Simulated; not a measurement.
# What DFT gives for TiAsO4

```yaml
crystal:
  lattice:
    - [0.00000, 3.84734, 0.00000]
    - [6.42221, -1.92367, 0.00000]
    - [2.06269, 0.00000, -6.38620]
  atoms:
    - { symbol: O, position: [0.11344, 0.27468, 0.48530] }
    - { symbol: O, position: [0.83876, 0.72532, 0.51470] }
    - { symbol: O, position: [0.25313, 0.51886, 0.85390] }
    - { symbol: O, position: [0.73427, 0.48114, 0.14610] }
    - { symbol: Ti, position: [0.10317, 0.20634, 0.76946] }
    - { symbol: Ti, position: [0.89683, 0.79366, 0.23054] }
    - { symbol: O, position: [0.37116, 0.72492, 0.20100] }
    - { symbol: O, position: [0.64624, 0.27508, 0.79900] }
    - { symbol: O, position: [0.08013, 0.10966, 0.13910] }
    - { symbol: O, position: [0.97047, 0.89034, 0.86090] }
    - { symbol: As, position: [0.20479, 0.39422, 0.18645] }
    - { symbol: As, position: [0.81057, 0.60578, 0.81355] }
```

The numbers come from plane-wave PAW DFT: r2SCAN, no spin polarisation, 500 eV, 6×6×3 Γ-centred k points, fermi-dirac occupations (width 0.0611 eV). Nothing was relaxed.

- Electronic structure: It is a metal, with about 3.2 states/eV a cell as the mean within 0.25 eV of the Fermi level, mostly O p (52 %), As s (27 %) and Ti d (13 %).
- Charges: Bader charges in e: Ti +2.32, As +2.18, O -1.15 to -1.08. In the mean Ti gives up most and O takes most.
- Contacts: O–Ti at 1.82 Å: least valence density 0.96 e/Å³ and ELF 0.22 there. O–As at 1.92 Å: least valence density 0.83 e/Å³ and ELF 0.51 there. Both are smooth PAW fields, read partly inside the augmentation spheres.
- Stress: The pressure is -12.7 GPa (compression positive), so with the atoms held at these fractions the cell would first shrink; the forces are large, so a full relaxation may end otherwise. The principal stresses -17.2, -12.6, -8.2 GPa differ, so its shape would change too.

Origin: a known structure type with other elements, at an estimated volume, so it need not be a known compound. Caveats: many states at the Fermi level without spin polarisation, so a magnetic state may lie lower; correlation that this level lacks may open a gap in such a compound; the k mesh is coarse if the cell is a metal; atoms or cell far from equilibrium.

Cost: the run behind this (12 atoms in its input) needed 3.7 min of wall time on one thread (processor not recorded). The program was a development build.
